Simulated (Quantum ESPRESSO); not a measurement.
# 2H-MoTe2, 1 layer, rectangular cell, stepped through strain along the second axis, part 4 of 7

Aim: how the results for 2H-MoTe2, 1 layer, rectangular cell change with strain along the second axis.

Quantum ESPRESSO 7.5; plane-wave DFT, PBE, GBRV ultrasoft pseudopotentials.

So far. Step 2 (Variable-cell relaxation of the reference):  The last row is no step: it is a fresh SCF in the final cell with a new plane-wave basis, -0 meV from the row before. Step 3 (Relaxation with pw.x, -4 %): The relaxation lowers the energy by 5 meV an atom.

## 6. Band structure, -4 %

Bands along a path place the edges.

The input, m0.bands.in:

```
&control
  prefix = 'm0.bands'
  outdir = './out'
  pseudo_dir = './pseudo'
  calculation = 'bands'
/
&system
  ibrav = 0
  nat = 6
  ntyp = 2
  ecutwfc = 40
  ecutrho = 200
  occupations = 'smearing'
  smearing = 'fd'
  degauss = 0.002
  nbnd = 32
/
&electrons
  conv_thr = 1e-07
  mixing_beta = 0.4
  electron_maxstep = 120
  mixing_mode = 'plain'
/
ATOMIC_SPECIES
  Te  127.6000  te_pbe_v1.uspp.F.UPF
  Mo  95.9500  mo_pbe_v1.uspp.F.UPF
CELL_PARAMETERS angstrom
  3.56643587700000 0.00000000000000 0.00000000000000
  0.00000000000000 5.93034234816000 0.00000000000000
  0.00000000000000 0.00000000000000 18.77410263100000
ATOMIC_POSITIONS crystal
  Te  0.999999999900 0.334541032100 0.402032807100
  Te  0.500000000000 0.834540984000 0.402032812900
  Mo  0.000000000000 -0.002415277300 0.500000000000
  Mo  0.500000000000 0.497584578300 0.500000000000
  Te  0.999999999900 0.334541032100 0.597967192900
  Te  0.500000000000 0.834540984000 0.597967187100
K_POINTS crystal_b
5
  0.0000000000 0.0000000000 0.0000000000 12
  0.5000000000 0.0000000000 0.0000000000 12
  0.5000000000 0.5000000000 0.0000000000 12
  0.0000000000 0.5000000000 0.0000000000 12
  0.0000000000 0.0000000000 0.0000000000 1
```

Started as:

```
cp -r out/m0.scf.save out/m0.bands.save
cp out/m0.scf.xml out/m0.bands.xml
OMP_NUM_THREADS=1 mpirun -n 4 pw.x -nk 4 -in m0.bands.in > m0.bands.out
```

What it wrote:

```text
[banner, memory and clock lines left out]
Program PWSCF v.7.5 starts

          URL

     Atomic positions and unit cell read from directory:
     ./out/m0.bands.save/

     Found identity + ( -0.5000  0.5000  0.0000) symmetry
     This is a supercell, fractional translations are disabled
     Message from routine setup:
     using ibrav=0 with symmetry is DISCOURAGED, use correct ibrav instead

     G-vector sticks info

     bravais-lattice index     =            0
     lattice parameter (alat)  =       6.7396  a.u.
     unit-cell volume          =    2679.6000 (a.u.)^3
     number of atoms/cell      =            6
     number of atomic types    =            2
     number of electrons       =        52.00
     number of Kohn-Sham states=           32
     kinetic-energy cutoff     =      40.0000  Ry
     charge density cutoff     =     200.0000  Ry
     Exchange-correlation= SLA  PW   PBE  PBE
                           (   1   4   3   4   0   0   0)

     celldm(1)=   6.739587  celldm(2)=   0.000000  celldm(3)=   0.000000
     celldm(4)=   0.000000  celldm(5)=   0.000000  celldm(6)=   0.000000

     crystal axes: (cart. coord. in units of alat)
               a(1) = (   1.000000   0.000000   0.000000 )
               a(2) = (   0.000000   1.662820   0.000000 )
               a(3) = (   0.000000   0.000000   5.264108 )

     reciprocal axes: (cart. coord. in units 2 pi/alat)
               b(1) = (  1.000000  0.000000  0.000000 )
               b(2) = (  0.000000  0.601388  0.000000 )
               b(3) = (  0.000000  0.000000  0.189966 )

     PseudoPot. # 1 for Te read from file:
     ./pseudo/te_pbe_v1.uspp.F.UPF
     Pseudo is Ultrasoft + core correction, Zval =  6.0
     Generated by new atomic code, or converted to UPF format
     Using radial grid of  891 points,  5 beta functions with:
                l(1) =   0
                l(2) =   0
                l(3) =   1
                l(4) =   1
                l(5) =   2
     Q(r) pseudized with  6 coefficients,  rinner =    1.800   1.800   1.800
                                                       1.800   1.800

     PseudoPot. # 2 for Mo read from file:
     ./pseudo/mo_pbe_v1.uspp.F.UPF
     Pseudo is Ultrasoft + core correction, Zval = 14.0
     Generated by new atomic code, or converted to UPF format
     Using radial grid of  889 points,  6 beta functions with:
                l(1) =   0
                l(2) =   0
                l(3) =   1
                l(4) =   1
                l(5) =   2
                l(6) =   2
     Q(r) pseudized with  6 coefficients,  rinner =    1.000   1.000   1.000
                                                       1.000   1.000

     atomic species   valence    mass     pseudopotential
     Te                6.00   127.60000     Te( 1.00)
     Mo               14.00    95.95000     Mo( 1.00)

      4 Sym. Ops. (no inversion) found

   Cartesian axes

     site n.     atom                  positions (alat units)
         1        Te     tau(   1) = (   1.0000000   0.5562817   2.1163440  )
         2        Te     tau(   2) = (   0.5000000   1.3876918   2.1163440  )
         3        Mo     tau(   3) = (   0.0000000  -0.0040162   2.6320539  )
         4        Mo     tau(   4) = (   0.5000000   0.8273938   2.6320539  )
         5        Te     tau(   5) = (   1.0000000   0.5562817   3.1477637  )
         6        Te     tau(   6) = (   0.5000000   1.3876918   3.1477637  )

     number of k points=    49  Fermi-Dirac smearing, width (Ry)=  0.0020
                       cart. coord. in units 2pi/alat
        k(    1) = (   0.0000000   0.0000000   0.0000000), wk =   0.0408163
        k(    2) = (   0.0416667   0.0000000   0.0000000), wk =   0.0408163
        k(    3) = (   0.0833333   0.0000000   0.0000000), wk =   0.0408163
        k(    4) = (   0.1250000   0.0000000   0.0000000), wk =   0.0408163
        k(    5) = (   0.1666667   0.0000000   0.0000000), wk =   0.0408163
        k(    6) = (   0.2083333   0.0000000   0.0000000), wk =   0.0408163
        k(    7) = (   0.2500000   0.0000000   0.0000000), wk =   0.0408163
        k(    8) = (   0.2916667   0.0000000   0.0000000), wk =   0.0408163
        k(    9) = (   0.3333333   0.0000000   0.0000000), wk =   0.0408163
        k(   10) = (   0.3750000   0.0000000   0.0000000), wk =   0.0408163
        k(   11) = (   0.4166667   0.0000000   0.0000000), wk =   0.0408163
        k(   12) = (   0.4583333   0.0000000   0.0000000), wk =   0.0408163
        k(   13) = (   0.5000000   0.0000000   0.0000000), wk =   0.0408163
        k(   14) = (   0.5000000   0.0250578   0.0000000), wk =   0.0408163
        k(   15) = (   0.5000000   0.0501157   0.0000000), wk =   0.0408163
        k(   16) = (   0.5000000   0.0751735   0.0000000), wk =   0.0408163
        k(   17) = (   0.5000000   0.1002313   0.0000000), wk =   0.0408163
        k(   18) = (   0.5000000   0.1252891   0.0000000), wk =   0.0408163
        k(   19) = (   0.5000000   0.1503470   0.0000000), wk =   0.0408163
        k(   20) = (   0.5000000   0.1754048   0.0000000), wk =   0.0408163
        k(   21) = (   0.5000000   0.2004626   0.0000000), wk =   0.0408163
        k(   22) = (   0.5000000   0.2255204   0.0000000), wk =   0.0408163
        k(   23) = (   0.5000000   0.2505783   0.0000000), wk =   0.0408163
        k(   24) = (   0.5000000   0.2756361   0.0000000), wk =   0.0408163
        k(   25) = (   0.5000000   0.3006939   0.0000000), wk =   0.0408163
        k(   26) = (   0.4583333   0.3006939   0.0000000), wk =   0.0408163
        k(   27) = (   0.4166667   0.3006939   0.0000000), wk =   0.0408163
        k(   28) = (   0.3750000   0.3006939   0.0000000), wk =   0.0408163
        k(   29) = (   0.3333333   0.3006939   0.0000000), wk =   0.0408163
        k(   30) = (   0.2916667   0.3006939   0.0000000), wk =   0.0408163
        k(   31) = (   0.2500000   0.3006939   0.0000000), wk =   0.0408163
        k(   32) = (   0.2083333   0.3006939   0.0000000), wk =   0.0408163
        k(   33) = (   0.1666667   0.3006939   0.0000000), wk =   0.0408163
        k(   34) = (   0.1250000   0.3006939   0.0000000), wk =   0.0408163
        k(   35) = (   0.0833333   0.3006939   0.0000000), wk =   0.0408163
        k(   36) = (   0.0416667   0.3006939   0.0000000), wk =   0.0408163
        k(   37) = (   0.0000000   0.3006939   0.0000000), wk =   0.0408163
        k(   38) = (   0.0000000   0.2756361   0.0000000), wk =   0.0408163
        k(   39) = (   0.0000000   0.2505783   0.0000000), wk =   0.0408163
        k(   40) = (   0.0000000   0.2255204   0.0000000), wk =   0.0408163
        k(   41) = (   0.0000000   0.2004626   0.0000000), wk =   0.0408163
[...]
0.6703   0.6703   2.2847   2.2847   2.5937   2.5937   3.8635   3.8636

          k = 0.3750 0.3007 0.0000 ( 11434 PWs)   bands (ev):

   -59.9148 -59.9147 -34.0758 -34.0757 -34.0711 -34.0710 -33.9525 -33.9524
   -10.1293 -10.1293  -9.8213  -9.8213  -4.3622  -4.3622  -3.6262  -3.6262
    -2.6213  -2.6213  -1.4201  -1.4201  -0.8604  -0.8604  -0.3357  -0.3357
     0.5720   0.5720   2.2256   2.2256   2.6270   2.6270   3.6611   3.6611

          k = 0.3333 0.3007 0.0000 ( 11436 PWs)   bands (ev):

   -59.9152 -59.9152 -34.0770 -34.0770 -34.0626 -34.0626 -33.9539 -33.9538
   -10.2707 -10.2707  -9.9081  -9.9081  -4.0862  -4.0862  -3.4021  -3.4021
    -2.6557  -2.6557  -1.4992  -1.4992  -0.7132  -0.7132  -0.4793  -0.4793
     0.4746   0.4746   2.1391   2.1391   2.6680   2.6680   3.4076   3.4076

          k = 0.2917 0.3007 0.0000 ( 11448 PWs)   bands (ev):

   -59.9157 -59.9156 -34.0784 -34.0784 -34.0525 -34.0525 -33.9557 -33.9556
   -10.4226 -10.4226 -10.0039 -10.0039  -3.7922  -3.7922  -3.1389  -3.1389
    -2.6961  -2.6961  -1.5858  -1.5858  -0.5971  -0.5971  -0.5385  -0.5385
     0.3893   0.3893   2.0502   2.0502   2.6999   2.6999   3.1475   3.1475

          k = 0.2500 0.3007 0.0000 ( 11442 PWs)   bands (ev):

   -59.9162 -59.9162 -34.0800 -34.0800 -34.0415 -34.0415 -33.9578 -33.9578
   -10.5733 -10.5733 -10.1010 -10.1010  -3.5304  -3.5304  -2.8521  -2.8521
    -2.7193  -2.7193  -1.6685  -1.6684  -0.6674  -0.6674  -0.3564  -0.3564
     0.3201   0.3201   1.9811   1.9811   2.7166   2.7166   2.9160   2.9160

          k = 0.2083 0.3007 0.0000 ( 11438 PWs)   bands (ev):

   -59.9167 -59.9167 -34.0816 -34.0815 -34.0301 -34.0300 -33.9604 -33.9604
   -10.7135 -10.7135 -10.1930 -10.1930  -3.3703  -3.3703  -2.6790  -2.6790
    -2.5622  -2.5622  -1.7312  -1.7311  -0.6793  -0.6793  -0.1981  -0.1981
     0.2648   0.2648   1.9517   1.9517   2.7199   2.7199   2.7463   2.7463

          k = 0.1667 0.3007 0.0000 ( 11478 PWs)   bands (ev):

   -59.9172 -59.9172 -34.0830 -34.0830 -34.0187 -34.0187 -33.9634 -33.9634
   -10.8362 -10.8362 -10.2747 -10.2747  -3.3390  -3.3390  -2.5636  -2.5636
    -2.3095  -2.3095  -1.7382  -1.7382  -0.6328  -0.6328  -0.1038  -0.1038
     0.2158   0.2158   1.9767   1.9767   2.6703   2.6703   2.7162   2.7162

          k = 0.1250 0.3007 0.0000 ( 11454 PWs)   bands (ev):

   -59.9176 -59.9176 -34.0842 -34.0842 -34.0080 -34.0080 -33.9670 -33.9670
   -10.9362 -10.9362 -10.3420 -10.3420  -3.3758  -3.3758  -2.4370  -2.4370
    -2.1696  -2.1696  -1.6201  -1.6201  -0.5405  -0.5405  -0.1053  -0.1053
     0.1632   0.1632   2.0565   2.0565   2.7012   2.7012   2.7156   2.7156

          k = 0.0833 0.3007 0.0000 ( 11454 PWs)   bands (ev):

   -59.9179 -59.9179 -34.0852 -34.0852 -33.9983 -33.9983 -33.9712 -33.9712
   -11.0100 -11.0100 -10.3921 -10.3921  -3.4253  -3.4253  -2.3435  -2.3435
    -2.1402  -2.1402  -1.3896  -1.3896  -0.4253  -0.4253  -0.2019  -0.2019
     0.1007   0.1007   2.1644   2.1644   2.7297   2.7297   2.8098   2.8098

          k = 0.0417 0.3007 0.0000 ( 11462 PWs)   bands (ev):

   -59.9181 -59.9181 -34.0858 -34.0858 -33.9898 -33.9898 -33.9763 -33.9763
   -11.0552 -11.0552 -10.4229 -10.4229  -3.4621  -3.4621  -2.2906  -2.2906
    -2.1440  -2.1440  -1.1509  -1.1508  -0.3515  -0.3515  -0.3171  -0.3171
     0.0334   0.0334   2.2515   2.2515   2.7601   2.7601   2.9266   2.9266

          k = 0.0000 0.3007 0.0000 ( 11462 PWs)   bands (ev):

   -59.9182 -59.9181 -34.0860 -34.0860 -33.9828 -33.9827 -33.9822 -33.9821
   -11.0704 -11.0704 -10.4333 -10.4333  -3.4753  -3.4753  -2.2737  -2.2737
    -2.1476  -2.1476  -1.0303  -1.0303  -0.4424  -0.4424  -0.2648  -0.2648
    -0.0038  -0.0038   2.2826   2.2826   2.7785   2.7785   2.9766   2.9766

          k = 0.0000 0.2756 0.0000 ( 11468 PWs)   bands (ev):

   -59.9189 -59.9174 -34.0880 -34.0840 -33.9923 -33.9847 -33.9796 -33.9731
   -11.2026 -10.9314 -10.5304 -10.3315  -3.5633  -3.4162  -2.4602  -2.3306
    -2.0665  -1.9837  -1.1290  -0.9276  -0.5449  -0.3491  -0.3282  -0.1813
    -0.0574   0.0485   2.2258   2.3742   2.6776   2.8910   2.9288   3.0494

          k = 0.0000 0.2506 0.0000 ( 11446 PWs)   bands (ev):

   -59.9197 -59.9166 -34.0900 -34.0819 -34.0018 -33.9872 -33.9771 -33.9636
   -11.3267 -10.7873 -10.6219 -10.2264  -3.6635  -3.4133  -2.5993  -2.5287
    -1.8541  -1.8404  -1.2225  -0.8224  -0.6320  -0.4322  -0.2095  -0.1052
    -0.1005   0.0938   2.1994   2.5022   2.5899   2.9133   3.0133   3.1405

          k = 0.0000 0.2255 0.0000 ( 11428 PWs)   bands (ev):

   -59.9205 -59.9159 -34.0920 -34.0800 -34.0108 -33.9896 -33.9747 -33.9545
   -11.4416 -10.7067 -10.6399 -10.1195  -3.7668  -3.4918  -2.7361  -2.6663
    -1.7168  -1.6451  -1.3097  -0.7162  -0.7030  -0.5124  -0.1400  -0.0961
    -0.0246   0.1287   2.1986   2.5164   2.6658   2.9368   3.1429   3.2438

          k = 0.0000 0.2005 0.0000 ( 11442 PWs)   bands (ev):

   -59.9212 -59.9152 -34.0938 -34.0782 -34.0194 -33.9919 -33.9724 -33.9458
   -11.5465 -10.7842 -10.4917 -10.0127  -3.8675  -3.6412  -2.9458  -2.6712
    -1.6106  -1.4448  -1.3898  -0.7592  -0.6111  -0.5881  -0.1566   0.0021
     0.0448   0.1521   2.2183   2.4576   2.8606   3.0037   3.2771   3.3537

          k = 0.0000 0.1754 0.0000 ( 11444 PWs)   bands (ev):

   -59.9218 -59.9145 -34.0955 -34.0765 -34.0274 -33.9940 -33.9702 -33.9377
   -11.6405 -10.8538 -10.3453  -9.9082  -3.9620  -3.8268  -3.1511  -2.6467
    -1.5190  -1.4620  -1.2571  -0.8025  -0.6578  -0.5090  -0.1519   0.0779
     0.1061   0.1652   2.2540   2.4133   3.0798   3.1146   3.4126   3.4650

          k = 0.0000 0.1503 0.0000 ( 11429 PWs)   bands (ev):

   -59.9224 -59.9139 -34.0970 -34.0749 -34.0345 -33.9959 -33.9683 -33.9304
   -11.7232 -10.9150 -10.2042  -9.8085  -4.0477  -4.0215  -3.3452  -2.6159
    -1.5257  -1.4399  -1.0851  -0.8351  -0.7205  -0.4126  -0.1267   0.1287
     0.1583   0.1702   2.3020   2.3824   3.2640   3.3146   3.5455   3.5728

          k = 0.0000 0.1253 0.0000 ( 11423 PWs)   bands (ev):

   -59.9229 -59.9134 -34.0984 -34.0736 -34.0408 -33.9976 -33.9666 -33.9240
   -11.7939 -10.9673 -10.0725  -9.7164  -4.2088  -4.1226  -3.5220  -2.5890
    -1.5804  -1.3718  -0.9321  -0.8592  -0.7751  -0.3242  -0.0848   0.1567
     0.1695   0.2010   2.3586   2.3632   3.4411   3.5552   3.6713   3.6725

          k = 0.0000 0.1002 0.0000 ( 11439 PWs)   bands (ev):

   -59.9233 -59.9130 -34.0995 -34.0725 -34.0461 -33.9990 -33.9652 -33.9186
   -11.8524 -11.0105  -9.9546  -9.6349  -4.3774  -4.1855  -3.6758  -2.5692
    -1.6257  -1.3144  -0.8765  -0.8209  -0.8011  -0.2468  -0.0330   0.1656
     0.1670   0.2345   2.3531   2.4202   3.6298   3.7598   3.7852   3.7905

          k = 0.0000 0.0752 0.0000 ( 11453 PWs)   bands (ev):

   -59.9237 -59.9126 -34.1004 -34.0716 -34.0503 -34.0001 -33.9641 -33.9143
   -11.8981 -11.0444  -9.8555  -9.5673  -4.5188  -4.2354  -3.8015  -2.5563
    -1.6613  -1.2681  -0.8885  -0.8571  -0.6952  -0.1830   0.0202   0.1603
     0.1661   0.2592   2.3494   2.4816   3.8109   3.8310   3.8817   3.9022

          k = 0.0000 0.0501 0.0000 ( 11473 PWs)   bands (ev):

   -59.9240 -59.9124 -34.1011 -34.0709 -34.0534 -34.0010 -33.9633 -33.9111
   -11.9309 -11.0687  -9.7802  -9.5165  -4.6257  -4.2715  -3.8948  -2.5488
    -1.6869  -1.2337  -0.8962  -0.8833  -0.6170  -0.1354   0.0661   0.1554
     0.1602   0.2760   2.3492   2.5360   3.8769   3.8836   3.9555   3.9632

          k = 0.0000 0.0251 0.0000 ( 11463 PWs)   bands (ev):

   -59.9241 -59.9122 -34.1015 -34.0705 -34.0552 -34.0015 -33.9628 -33.9092
   -11.9507 -11.0833  -9.7330  -9.4849  -4.6923  -4.2933  -3.9522  -2.5450
    -1.7023  -1.2124  -0.9006  -0.8992  -0.5691  -0.1059   0.0970   0.1520
     0.1545   0.2858   2.3501   2.5744   3.8609   3.9156   4.0019   4.0657

          k = 0.0000 0.0000 0.0000 ( 11445 PWs)   bands (ev):

   -59.9242 -59.9122 -34.1016 -34.0704 -34.0558 -34.0016 -33.9626 -33.9086
   -11.9573 -11.0882  -9.7169  -9.4741  -4.7150  -4.3006  -3.9716  -2.5439
    -1.7074  -1.2052  -0.9045  -0.9019  -0.5529  -0.0959   0.1080   0.1508
     0.1523   0.2890   2.3506   2.5884   3.8554   3.9264   4.0178   4.1020

     XML data file, pseudopotentials, collected wavefunctions

                                        0.00s GPU  (     580 calls)
```

Elapsed: 65 s, on 4 MPI ranks of Arm Neoverse V2, shared host; peak memory 0.54 GiB; 4.3 min of CPU time.

This step gave:

| Quantity | Value |
| --- | --- |
| valence top, on the run's zero | 0.8193 eV |
| conduction bottom, on the run's zero | 1.952 eV |
| gap by band count | 1.132 eV |

Band numbers count within the set of bands kept for display. The electronic bands at the labelled points (eV, zero at the highest filled level of the SCF mesh; v1 is the highest filled band, c1 the lowest empty one):

| point | v4 | v3 | v2 | v1 | c1 | c2 | c3 | c4 |
| --- | --- | --- | --- | --- | --- | --- | --- | --- |
| Γ | -0.70 | -0.66 | -0.66 | -0.52 | 1.54 | 1.78 | 3.05 | 3.12 |
| halfway | -1.22 | -0.80 | -0.63 | -0.07 | 1.35 | 1.53 | 1.77 | 2.04 |
| X | -1.62 | -1.62 | -0.20 | -0.20 | 1.39 | 1.39 | 1.72 | 1.72 |
| halfway | -1.69 | -1.69 | -0.17 | -0.17 | 1.49 | 1.49 | 1.71 | 1.71 |
| S | -0.87 | -0.87 | -0.03 | -0.03 | 1.49 | 1.49 | 1.78 | 1.78 |
| halfway | -1.17 | -1.17 | -0.49 | -0.49 | 1.17 | 1.17 | 1.91 | 1.91 |
| Y | -1.07 | -1.07 | -0.81 | -0.81 | 1.47 | 1.47 | 1.97 | 1.97 |
| halfway | -0.94 | -0.68 | -0.65 | -0.64 | 1.49 | 1.57 | 2.45 | 2.51 |
| Γ | -0.70 | -0.66 | -0.66 | -0.52 | 1.54 | 1.78 | 3.05 | 3.12 |

Along this path the valence top lies between Γ and X and the conduction bottom between S and Y.

[end of part 4 of 7]

[Logs are printed without paths, hosts, clocks, repeated set-up lines and the standing remarks that a program may print on its own settings, such as how far it seeks lower states.]

[Hosts, paths, dates, database ids (printed as entryN), source tags and the programs' standing remarks are cut or masked in the printed files.]

[Maps of the electrostatic potential energy from the unnamed code leave out the sawtooth potential of an applied field or a dipole correction, so their vacuum need not be flat; planar profiles and work functions include it.]
